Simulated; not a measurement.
# What strain does to BaBr₂ (3R-MoS2 type)

BaBr₂, 3R-MoS2 type, relaxed with r2SCAN+rVV10. It is trigonal, R3m (No. 160); conventional cell a = 4.633 Å, c = 19.542 Å, 40.36 Å³ an atom. Around Ba lie 6 Br at 3.23–3.24 Å; around Br lie 3 Ba at 3.23 Å; around Br lie 3 Ba at 3.24 Å.

The axes x, y and z are those of this cell:
```xyz
3
Lattice="2.3165 1.3374 6.5141 -2.3165 1.3374 6.5141 0.0000 -2.6748 6.5141" Properties=species:S:1:pos:R:3 pbc="T T T"
Ba    0.0000    0.0000    0.0077
Br    0.0000    0.0000    8.3339
Br    0.0000    0.0000    4.6866
```

Unstrained: PBE gives a direct gap of 3.611 eV at Γ. With r2SCAN the valence top lies at Γ and the conduction bottom at F, 4.053 eV higher; the smallest vertical gap, at Γ, is 4.078 eV. A second conduction valley, at Γ, lies only 25 meV higher, so their order isn't settled. The HSE06 gap is direct at Γ: 4.663 eV. Meshes: PBE 6×6×6, r2SCAN 6×6×6, HSE06 4×4×4. Strains are changes of length per length. After each strain the atoms were relaxed again with r2SCAN+rVV10 within the symmetry that the strain leaves, so tilts or polar shifts that break it weren't tested; points keep the names that they have in the unstrained zone. These are computed values for a spin-unpolarised cell that may be hypothetical; none is a measurement.

Changes of the least gap in eV (an overlap counts as a negative gap):

| strain | volume change (%) | space group | PBE | r2SCAN | HSE06 |
| --- | --- | --- | --- | --- | --- |
| epitaxial -2.8 % in the xy plane, free normal strain +2.75 % | -2.9 | R3m | +0.132 | +0.050 | – |

Epitaxial -2.8 % in the xy plane, free normal strain +2.75 %. PBE: the gap goes from 3.611 to 3.743 eV (+0.132 eV); it turns from direct (Γ) to indirect (Γ → F); least and direct gap lie within 0.04 eV, so its kind isn't settled. r2SCAN: the gap goes from 4.053 to 4.103 eV (+0.050 eV). Stress change with PBE, compression positive: xx +1.15, yy +1.15, zz +0.07 GPa.

Spin-orbit coupling is left out.

Wall times with 3 atoms in the input: PBE single point (2 runs), 3.1 to 5.2 s each; r2SCAN single point (2 runs), 6.9 to 11 s each; HSE06 single point, 1.8 min. They ran on 4 threads of Intel Xeon at 2.7 GHz (where recorded). Launch command of the longest: `dft run input.yaml --threads 4 --pin off --max-ram 4608MiB --backend cpu --events-out ev --progress --plain --runs-dir out`. This isn't a like-for-like benchmark. Some hosts were shared with other jobs. The program was a development build.
